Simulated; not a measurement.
**Ni₂GeO₄: which spin order is lowest?**

These are results of DFT PBE, scalar-relativistic, plane waves, PAW, not measurements. Cutoff 420 eV, Γ-centred meshes of about 0.25 Å⁻¹ or finer for metals and 0.3 Å⁻¹ for insulators (2π included), Gaussian smearing. Collinear spin where magnetic atoms keep a moment.

The cell below was relaxed from parallel moments. Cell and atoms were then relaxed again from each of the other starts listed; signs follow the order of the atoms, and wave vectors are in units of this cell's reciprocal vectors.

```
CELL_PARAMETERS angstrom
0.00000 4.15874 4.15874
4.15874 0.00000 4.15874
4.15874 4.15874 0.00000
ATOMIC_POSITIONS crystal
Ni 0.62500 0.62500 0.12500
Ni 0.62500 0.62500 0.62500
Ni 0.12500 0.62500 0.62500
Ni 0.62500 0.12500 0.62500
Ge 0.25000 0.25000 0.25000
Ge 0.00000 0.00000 0.00000
O 0.37585 0.37585 0.87243
O 0.37585 0.87243 0.37585
O 0.87243 0.37585 0.37585
O 0.37585 0.37585 0.37585
O 0.87414 0.87414 0.37756
O 0.87414 0.37756 0.87414
O 0.37756 0.87414 0.87414
O 0.87414 0.87414 0.87414
```

A. parallel moments
B. no spin polarisation
C. opposed moments in the cell: ↑ ↑ ↑ ↓ · · · · · · · · · ·

Question: Rank the orders by energy.

Answer: A (ferromagnetic moments up to 1.6 μB) is lowest, 3 meV/atom under the next.

| start | ends with | ΔE (meV/atom) | largest site moment (μB) | net moment (μB/atom) | V (Å³/atom) | gap on mesh (eV) | group |
| --- | --- | --- | --- | --- | --- | --- | --- |
| A | ferromagnetic | 0 | 1.56 | 0.57 | 10.28 | 0.84 | Fd-3m |
| C | opposed | 3 | 1.56 | 0.29 | 10.28 | 0.79 | Fd-3m |
| B | no moments | 200 | 0.00 | 0.00 | 10.24 | 0.00 | Fd-3m |

Only these collinear orders were computed (1 further start didn't finish or ended in doubt).

For metals, differences of a few meV/atom aren't resolved. No Hubbard U is applied to the 3d shell of Ni.

Run times: 3 of the runs behind this (PBE cell relaxation; inputs of 14 atoms) needed 1.8 to 6.9 min of wall time each, on one thread of Intel Xeon Platinum 8259CL (Skylake/Cascade Lake). Launch command: `dft run input.yaml --threads 1 --pin off --max-ram 2560MiB --backend cpu --events-out ev --progress --plain --runs-dir out`. The hosts were shared, so the times are rough. The program was a development build.
